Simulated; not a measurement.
Theory: DFT PBE, scalar-relativistic, plane waves, PAW. All cells share a 420 eV cutoff and Γ-centred k meshes spaced at most about 0.3 Å⁻¹ (about 0.25 or finer for metals, 2π included). Spin is collinear in cells that carry moments; the others ran without spin or lost their moments.

These are static total energies at zero pressure.

**Question.** Which of these relaxed structures of Sc₂TaO₂ is the lowest in energy?
A.
(no moments)
```cif
data_structure
_symmetry_space_group_name_H-M 'I4/mmm'
_symmetry_Int_Tables_number 139
_cell_length_a 4.1899
_cell_length_b 4.1899
_cell_length_c 9.8405
_cell_angle_alpha 90.000
_cell_angle_beta 90.000
_cell_angle_gamma 90.000
_cell_volume 172.75
loop_
_atom_site_label
_atom_site_type_symbol
_atom_site_symmetry_multiplicity
_atom_site_Wyckoff_symbol
_atom_site_fract_x
_atom_site_fract_y
_atom_site_fract_z
_atom_site_occupancy
Sc1 Sc 4 d 0.00000 0.50000 0.25000 1
Ta1 Ta 2 a 0.00000 0.00000 0.00000 1
O1 O 4 e 0.00000 0.00000 0.20805 1
```

B.
(no moments)
```cif
data_structure
_symmetry_space_group_name_H-M 'P6/mmm'
_symmetry_Int_Tables_number 191
_cell_length_a 4.5507
_cell_length_b 4.5507
_cell_length_c 3.9701
_cell_angle_alpha 90.000
_cell_angle_beta 90.000
_cell_angle_gamma 120.000
_cell_volume 71.20
loop_
_atom_site_label
_atom_site_type_symbol
_atom_site_symmetry_multiplicity
_atom_site_Wyckoff_symbol
_atom_site_fract_x
_atom_site_fract_y
_atom_site_fract_z
_atom_site_occupancy
Sc1 Sc 2 c 0.33333 0.66667 0.00000 1
Ta1 Ta 1 b 0.00000 0.00000 0.50000 1
O1 O 2 d 0.33333 0.66667 0.50000 1
```

C.
(parallel moments up to 0.4 μB)
```cif
data_structure
_symmetry_space_group_name_H-M 'I4/mmm'
_symmetry_Int_Tables_number 139
_cell_length_a 3.4734
_cell_length_b 3.4734
_cell_length_c 14.0251
_cell_angle_alpha 90.000
_cell_angle_beta 90.000
_cell_angle_gamma 90.000
_cell_volume 169.21
loop_
_atom_site_label
_atom_site_type_symbol
_atom_site_symmetry_multiplicity
_atom_site_Wyckoff_symbol
_atom_site_fract_x
_atom_site_fract_y
_atom_site_fract_z
_atom_site_occupancy
Sc1 Sc 4 e 0.00000 0.00000 0.32637 1
Ta1 Ta 2 a 0.00000 0.00000 0.00000 1
O1 O 4 d 0.50000 0.00000 0.25000 1
```

D.
(no moments)
```cif
data_structure
_symmetry_space_group_name_H-M 'P-3m1'
_symmetry_Int_Tables_number 164
_cell_length_a 3.2341
_cell_length_b 3.2341
_cell_length_c 7.6067
_cell_angle_alpha 90.000
_cell_angle_beta 90.000
_cell_angle_gamma 120.000
_cell_volume 68.90
loop_
_atom_site_label
_atom_site_type_symbol
_atom_site_symmetry_multiplicity
_atom_site_Wyckoff_symbol
_atom_site_fract_x
_atom_site_fract_y
_atom_site_fract_z
_atom_site_occupancy
Sc1 Sc 2 d 0.33333 0.66667 0.67874 1
Ta1 Ta 1 a 0.00000 0.00000 0.00000 1
O1 O 2 d 0.33333 0.66667 0.16359 1
```

**Answer.** C. The next of these, A, lies 84 meV/atom higher. Forms: C I4/mmm; A I4/mmm; D P-3m1; B P6/mmm. Counting O atoms around Sc and Ta (those within 1.25 times the shortest such distance or 1.15 times the sum of covalent radii, 1.27 where that leaves under three; the shortest distance is added where it exceeds 1.18 times the sum of covalent radii): C has Sc 4, Ta 8 from 3.9 Å; A has Sc 4, Ta 2; D has Sc 3, Ta 6; B has Sc 2, Ta 6. All come from invented guesses.

The k mesh leaves some 4 meV/atom of noise in the energy of each metallic cell. Spin–orbit coupling, which can matter for Ta, is left out. In I4/mmm at 17.3 Å³/atom, P-3m1, P6/mmm an odd number of electrons in the primitive cell allows no gap without spin; a larger cell or a magnetic state could open one. A magnetic state wasn't ruled out in cells without spin, among them I4/mmm at 17.3 Å³/atom, P-3m1, P6/mmm. Another magnetic order may lie lower. Cells relaxed within their symmetry can be saddle points. Some candidate types were left out of the draw beforehand, so a known form may be missing.
